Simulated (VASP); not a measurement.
# BClF₂: screened Coulomb integrals of an active space by constrained RPA

BClF₂, molecule in box, 4 atoms in the cell. LDA, constrained RPA for the effective Coulomb interaction; PAW potentials F_GW, B_GW, Cl_GW (LDA set).

Target states: HOMO and LUMO; Empty bands asked for: 120; Cutoff of the response function (eV): 90.

## Input

INCAR.step1:
```
SYSTEM = BClF2
ALGO     = Normal         ! electronic algorithm
EDIFF    = 1E-7           ! SCF threshold, eV
ENCUT    = 420            ! plane-wave cutoff, eV
GGA      = CA             ! functional
ISMEAR   = -1             ! smearing method
LASPH    = .TRUE.         ! aspherical terms in the spheres
LCHARG   = .FALSE.        ! write CHGCAR
LWAVE    = .TRUE.         ! write WAVECAR
NELM     = 150            ! most SCF steps
PREC     = Accurate       ! precision mode
SIGMA    = 0.02           ! smearing width, eV
```

INCAR.step2, as INCAR.step1 but for:
```
- ALGO = Normal
- NELM = 150
+ ALGO = Exact
+ LOPTICS = .TRUE.
+ NBANDS = 132
+ NELM = 1
```

INCAR.step3:
```
SYSTEM = BClF2
ALGO     = CRPA           ! electronic algorithm
ENCUT    = 420            ! plane-wave cutoff, eV
ENCUTGW  = 90             ! cutoff of the response function
GGA      = CA             ! functional
ISMEAR   = -1             ! smearing method
LASPH    = .TRUE.         ! aspherical terms in the spheres
LCHARG   = .FALSE.        ! write CHGCAR
LOCALIZED_BASIS= BLOCH        
LWAVE    = .FALSE.        ! write WAVECAR
NBANDS   = 132            ! bands
NCRPA_BANDS= 12 13        
NTARGET_STATES= 12 13        
PREC     = Accurate       ! precision mode
PRECFOCK = Fast         
SIGMA    = 0.02           ! smearing width, eV
```

KPOINTS:
```
k-points
0
Gamma
  1 1 1
```

POSCAR:
```
BClF2
1.0
    7.3200000000      0.0000000000      0.0000000000
    0.0000000000      7.0800000000      0.0000000000
    0.0000000000      0.0000000000      6.4500000000
F B Cl
2 1 1
Direct
    0.4560314200      0.3527966100      0.3874418600
    0.3415642000      0.6472033900      0.4228837200
    0.4705942500      0.5241242900      0.4625271300
    0.6584358000      0.5872033900      0.6125581400
```

Commands (each step's output is kept before the next begins):
```
cat potpaw_LDA.64/F_GW/POTCAR potpaw_LDA.64/B_GW/POTCAR potpaw_LDA.64/Cl_GW/POTCAR > POTCAR
cp INCAR.step1 INCAR
mpirun -np 4 vasp_std > vasp.out
cp INCAR.step2 INCAR
mpirun -np 4 vasp_std > vasp.out
cp INCAR.step3 INCAR
mpirun -np 4 vasp_std > vasp.out
```

## Result

- Screened Coulomb integral, mean over all pairs of target states (eV): 7.99
- Bare Coulomb integral, mean over all pairs (eV): 10.20
- Screened exchange between different states, mean (eV): 0.08
- Bare exchange between different states, mean (eV): 0.10

Target levels:

| Band | Energy (eV) | Occupation |
|---|---|---|
| 12 | -7.30 | 1.00 |
| 13 | -0.49 | 0.00 |

Screened density-density integrals (eV):

| Band | 12 | 13 |
|---|---|---|
| 12 | 9.64 | 6.98 |
| 13 | 6.98 | 8.36 |

Screened exchange integrals (eV):

| Band | 12 | 13 |
|---|---|---|
| 12 | 9.64 | 0.08 |
| 13 | 0.08 | 8.36 |

Bare density-density integrals (eV):

| Band | 12 | 13 |
|---|---|---|
| 12 | 13.37 | 8.28 |
| 13 | 8.28 | 10.86 |

Limits: the cutoff lies under the usual one of these potentials, so the numbers hold a basis-set error; the molecule sits in a small periodic box, whose images bear on all the integrals, and no larger one was tried.

VASP 6.6.1 took 290 s on 4 cores (Intel Xeon Platinum 8559C (Emerald Rapids)), a shared host.
